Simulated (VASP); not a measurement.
## SnO: work function with LDA

Slab: SnO, a slab with vacuum.

```xyz
12
Lattice="3.7244 0.0000 0.0000 0.0000 3.7244 0.0000 0.0000 0.0000 25.7263" Properties=species:S:1:pos:R:3 pbc="T T T"
Sn    0.9311    0.9311    6.9489
Sn    2.7933    2.7933    9.2924
Sn    0.9311    0.9311   11.6978
Sn    2.7933    2.7933   14.0286
Sn    0.9311    0.9311   16.4339
Sn    2.7933    2.7933   18.7774
O     0.9311    2.7933    8.1216
O     2.7933    0.9311    8.1216
O     0.9311    2.7933   12.8632
O     2.7933    0.9311   12.8632
O     0.9311    2.7933   17.6047
O     2.7933    0.9311   17.6047
```

The cell was built by a generator and needn't be a form met in nature.

```yaml
Program: VASP 6.6.1
Task: work function
Functional: LDA
Potentials_or_basis: VASP PAW LDA potentials, release 64 (Sn_d, O)
Cutoff: 520 eV
k_mesh: 7 × 7 × 1
Occupations: gaussian, width 0.03 eV
Spin: no spin polarisation
Dipole_correction: yes
Further_INCAR_settings: ALGO = Normal; EDIFF = 1e-07
```

| Property | Result |
| --- | --- |
| Largest force | 0.009 eV/Å |
| Band gap on the k mesh | 0.39 eV, indirect (least direct gap 1.79 eV) |
| Ionisation potential of the upper face | 4.44 eV |

Forces in eV/Å, atoms in the order of the input:
```
Sn   0.000  0.000  0.004
Sn   0.000  0.000  0.004
Sn   0.000  0.000  0.002
Sn   0.000  0.000 -0.002
Sn   0.000  0.000 -0.004
Sn   0.000  0.000 -0.004
O    0.000  0.000  0.009
O    0.000  0.000  0.009
O    0.000  0.000  0.000
O    0.000  0.000  0.000
O    0.000  0.000 -0.009
O    0.000  0.000 -0.009
```

Levels at points of the mesh, in eV from the valence-band top:
| k point | band 58 | band 59 | band 60 | band 61 | band 62 | band 63 |
| --- | --- | --- | --- | --- | --- | --- |
| (0.00, 0.00, 0.00) | -2.02 | -0.83 | 0.00 | 1.79 | 1.83 | 1.90 |

Run time: 94 s on 4 MPI ranks on Intel(R) Xeon(R) 6975P-C (Granite Rapids) (shared host), peak memory 0.4 GiB a rank.

Caveat: spin-orbit coupling is left out, which moves the levels of the heavy elements. LDA gaps usually lie below the measured ones, often by a third to a half.
